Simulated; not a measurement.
Structure search for Ta3BN3

These are results of an electronic-structure code, DFT PBE, scalar-relativistic, plane waves, PAW, not measurements. Settings: cutoff 420 eV, Γ-centred meshes spaced at most about 0.3 Å⁻¹, and about 0.25 Å⁻¹ or finer for metals (2π included), Gaussian smearing. No spin polarisation.

The zero of energy is the elements' standard structures at the same level (N₂ as a molecule); no fitted shifts are applied.

All energies are static (0 K, no zero-point motion). Only the structures computed here compete, so a lower one can exist. Spin–orbit coupling, which can matter for Ta, is left out. A magnetic state wasn't ruled out in cells without spin, among them Pm-3m, I4mm, Pmm2.

Invented guesses were relaxed alike, and ends that match in structure were merged. ΔE counts from the first row. Coordination counts B or N atoms around Ta (for each partner element, those within 1.25 times its shortest distance or 1.15 times the sum of covalent radii, where it is the nearest in units of that sum or under 1.3).

| # | reached from | type and space group | atoms | Å³/atom | coordination | ΔE (meV/atom) | gap on mesh (eV) |
| --- | --- | --- | --- | --- | --- | --- | --- |
| 1 | random cell | Pm-3m (No. 221) | 7 | 11.8 | Ta 6 | 0 | 0.00 |
| 2 | random cell | I4mm (No. 107) | 7 | 11.8 | Ta 6 | 81 | 0.00 |
| 3 | Cd3PI3 type (Pm), changed on relaxing | Pmm2 (No. 25) | 7 | 14.2 | Ta 5 | 167 | 0.00 |

The lowest: Space group Pm-3m (No. 221), cubic, a = 4.352 Å. Ta is surrounded by 2 B at 2.18 Å, 4 N at 2.18 Å and 8 Ta at 3.08 Å; B is surrounded by 6 Ta at 2.18 Å; around N lie 4 Ta at 2.18 Å. Its energy over the elements is −0.84 eV/atom. Whether it is stable depends on the other phases of the system, which aren't compared here. An observed structure of this formula, if there is one, may be missing.

```cif
data_structure
_symmetry_space_group_name_H-M 'Pm-3m'
_symmetry_Int_Tables_number 221
_cell_length_a 4.3523
_cell_length_b 4.3523
_cell_length_c 4.3523
_cell_angle_alpha 90.000
_cell_angle_beta 90.000
_cell_angle_gamma 90.000
_cell_volume 82.44
loop_
_atom_site_label
_atom_site_type_symbol
_atom_site_symmetry_multiplicity
_atom_site_Wyckoff_symbol
_atom_site_fract_x
_atom_site_fract_y
_atom_site_fract_z
_atom_site_occupancy
Ta1 Ta 3 d 0.50000 0.00000 0.00000 1
B1 B 1 a 0.00000 0.00000 0.00000 1
N1 N 3 c 0.00000 0.50000 0.50000 1
```

The second: Space group I4mm (No. 107), tetragonal, a = 4.367 Å, c = 8.657 Å. Ta on a site of symmetry 2mm is surrounded by 4 N at 2.13–2.20 Å, 2 B at 2.19 Å and 8 Ta at 3.04–3.10 Å; Ta on a site of symmetry 4mm is surrounded by 5 N at 2.16–2.18 Å, 1 B at 2.23 Å and 8 Ta at 3.04–3.10 Å; around B lie 5 Ta at 2.19–2.23 Å; N on a site of symmetry 2mm has 4 Ta at 2.13–2.20 Å; 1 more site not described. Counting B or N atoms around Ta, the first and the second both have Ta 6. Cells relaxed within their symmetry can be saddle points.

```cif
data_structure
_symmetry_space_group_name_H-M 'I4mm'
_symmetry_Int_Tables_number 107
_cell_length_a 4.3672
_cell_length_b 4.3672
_cell_length_c 8.6569
_cell_angle_alpha 90.000
_cell_angle_beta 90.000
_cell_angle_gamma 90.000
_cell_volume 165.11
loop_
_atom_site_label
_atom_site_type_symbol
_atom_site_symmetry_multiplicity
_atom_site_Wyckoff_symbol
_atom_site_fract_x
_atom_site_fract_y
_atom_site_fract_z
_atom_site_occupancy
Ta1 Ta 4 b 0.00000 0.50000 0.11453 1
Ta2 Ta 2 a 0.50000 0.50000 0.35958 1
B1 B 2 a 0.50000 0.50000 0.10185 1
N1 N 4 b 0.00000 0.50000 0.36071 1
N2 N 2 a 0.00000 0.00000 0.10876 1
```

Some structure types and database cells were kept out of the candidates from the start, so a known form may be missing.
